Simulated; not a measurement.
All numbers below come from DFT PBE, scalar-relativistic, plane waves, PAW. All cells share a 420 eV cutoff and Γ-centred k meshes spaced at most about 0.3 Å⁻¹ (about 0.25 or finer for metals, 2π included). No spin polarisation.

Energies over the elements count from the elements' standard structures at the same level (Cl₂ as a molecule), with no fitted energy shifts.

These are static total energies at zero pressure. Only the structures computed here compete, so a lower one can exist. Weakly bound directions are ill-defined at this level, which has no dispersion term.

A search for GeCl3 gave 10 distinct relaxed structures. Coordination counts Cl atoms around Ge (those within 1.25 times the shortest such distance or 1.15 times the sum of covalent radii; a plus sign parts nearer from farther groups; the shortest distance is added where it is long for a bond). Cells relaxed within their symmetry can be saddle points.

Task: What is the best candidate for GeCl3?

Result: The one with space group P6_3/mcm (No. 193), reached from: anti-K3N type (P6_3/mcm). It has a = 6.958 Å, c = 6.149 Å, 32.2 Å³/atom, no gap on the mesh. Around Ge lie 6 Cl at 2.49 Å and 2 Ge at 3.07 Å; around Cl lie 2 Ge at 2.49 Å. Its energy over the elements is −0.70 eV/atom. It lies below the elements, which doesn't yet make it stable against other compounds or structures. An observed structure of this formula, if there is one, may be missing.

Space group P6_3/mcm (No. 193). a = 6.958 Å, b = 6.958 Å, c = 6.149 Å, α = 90.00°, β = 90.00°, γ = 120.00°
| atom | site | symmetry | x | y | z |
| --- | --- | --- | --- | --- | --- |
| Ge | 2b | -3.m | 0.0000 | 0.0000 | 0.0000 |
| Cl | 6g | m2m | 0.2809 | 0.0000 | 0.2500 |

Task: How much higher is the Fm-3m structure with 21.1 Å³/atom and coordination Ge 8+6 from 3.0 Å (reached from: BiF3 (D0_3) type (Fm-3m))?

Result: 0.66 eV/atom. It has the BiF3 (D0_3) type. It has no gap on its mesh.

Task: How much higher is the Im-3m structure with 24.3 Å³/atom and coordination Ge 6 from 2.9 Å (reached from: random cell)?

Result: 0.63 eV/atom. It has no gap on its mesh.
